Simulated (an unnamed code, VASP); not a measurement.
## TlCl: VASP beside the unnamed code

```
Tl Cl
1.0
     0.00000    3.36372    3.36240
     3.36427    0.00000    3.36240
     3.36427    3.36372    0.00000
Tl Cl
1 1
Direct
  0.00000 0.00000 0.00000
  0.50000 0.50000 0.50000
```

The cell was built by a generator and needn't be a form met in nature.

Alike in both runs: task single point; functional PBE; dispersion D3(BJ); k mesh 6 × 6 × 6; occupations gaussian, width 0.02 eV; no spin polarisation.

|  | VASP | unnamed code |
| --- | --- | --- |
| version | VASP 6.6.1 | unnamed code |
| potentials or method | VASP PAW PBE potentials, release 64 (Tl_d, Cl) | scalar-relativistic, plane waves, PAW |
| plane-wave cutoff (eV) | 520 | 420 |
| valence electrons in the cell | 20 | 20 |

The unnamed code gave:

| Item | Value |
| --- | --- |
| gap on the k mesh at the Fermi level (eV) | 2.79 |
| least direct gap on the mesh (eV) | 2.79 |

Which values does VASP return?

gap on the k mesh at the Fermi level (eV): 2.80; least direct gap on the mesh (eV): 2.80.

With one functional, cell and mesh, what is left measures potentials, basis and numerics. The unnamed code warned: «dispersion_switch_in_reach».

Caveats: spin-orbit coupling is left out, which as a rule narrows the gap of such compounds by several tenths of an eV. A hybrid or GW would open this gap; PBE tends to underestimate it. A k mesh can miss the band edges.

Cost of the runs:

- unnamed code: 6.2 s of wall time on 1 thread of an Arm Neoverse V1, started by `dft run input.yaml --threads 1 --pin off --max-ram 2048MiB --backend cpu --events-out ev --progress --plain --runs-dir out`.

Each time is that of a single run on a host shared with other jobs, which can slow it. A run may also have computed things that aren't shown. The unnamed code was a development build.
